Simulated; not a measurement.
The elements of this relaxed trial crystal are hidden behind letters.

```
lattice vectors (Å)
   3.0598    0.0000    0.0000
   0.0000    3.0598    0.0000
   0.0000    0.0000   12.9372
fractional positions
X 0.5000 0.5000 0.5000
Z 0.0000 0.0000 0.6780
Z 0.0000 0.0000 0.3220
Z 0.5000 0.5000 0.1637
Z 0.0000 0.0000 0.0000
Z 0.5000 0.5000 0.8363
Q 0.0000 0.0000 0.8378
Q 0.5000 0.5000 0.6739
Q 0.0000 0.0000 0.5000
Q 0.5000 0.5000 0.3261
Q 0.0000 0.0000 0.1622
Q 0.5000 0.5000 0.0000
```

Level of theory: DFT PBE, scalar-relativistic, plane waves, PAW. Cutoff 420 eV, Γ-centred 12×12×4 mesh (12-atom cell), Gaussian smearing of 0.10 eV, no spin polarisation.

- Space group: P4/mmm (No. 123)
- Conventional cell: a = 3.060 Å, c = 12.937 Å
- Volume per atom: 10.09 Å³
- Density: 5.68 g/cm³
- Formation energy: −1.68 eV/atom
- Gap on the 12×12×4 mesh of the 12-atom cell: 0 eV (a metal)

Energies are uncorrected and count from the elements' standard states at the same level.

Q: X is a d-block element of period 5, Z is a d-block element of period 4 and Q is a p-block element of period 2. Which elements are they?

A: X = Zr, Z = Ti, Q = N, so the formula is ZrTi5N6. Density times volume gives a mean mass of 5.68 × 10.09/1.6605 = 34.5 u per atom, and this set has 34.6 u. Zr is surrounded by 6 N at 2.16–2.25 Å, 4 Zr at 3.06 Å and 8 Ti at 3.16 Å; Ti on a site of symmetry 4mm has 5 N at 2.07–2.16 Å, 1 N at 2.30 Å, 8 Ti at 2.98–3.06 Å and 4 Zr at 3.16 Å; N on a site of symmetry 4mm is surrounded by 6 Ti at 2.07–2.16 Å; 5 more sites not described. Other sets within the hints have nearly the same mass, so mass alone doesn't settle it; this one was computed.

A later test with randomly moved atoms came back to the same energy, though modes that don't fit the test's cell weren't probed.

Wall time of the runs with 12 atoms in the input, where recorded: PBE single point (3 runs), 2.5 to 13 s each; PBE cell relaxation, 24 s. They ran on 4 threads of Arm Neoverse V1. Launch command: `dft run input.yaml --threads 4 --pin off --max-ram 8192MiB --backend cpu --events-out ev --progress --plain --runs-dir out`. The times give a sense of scale, and aren't a controlled comparison. The hosts were shared with other jobs. The program was a development build.
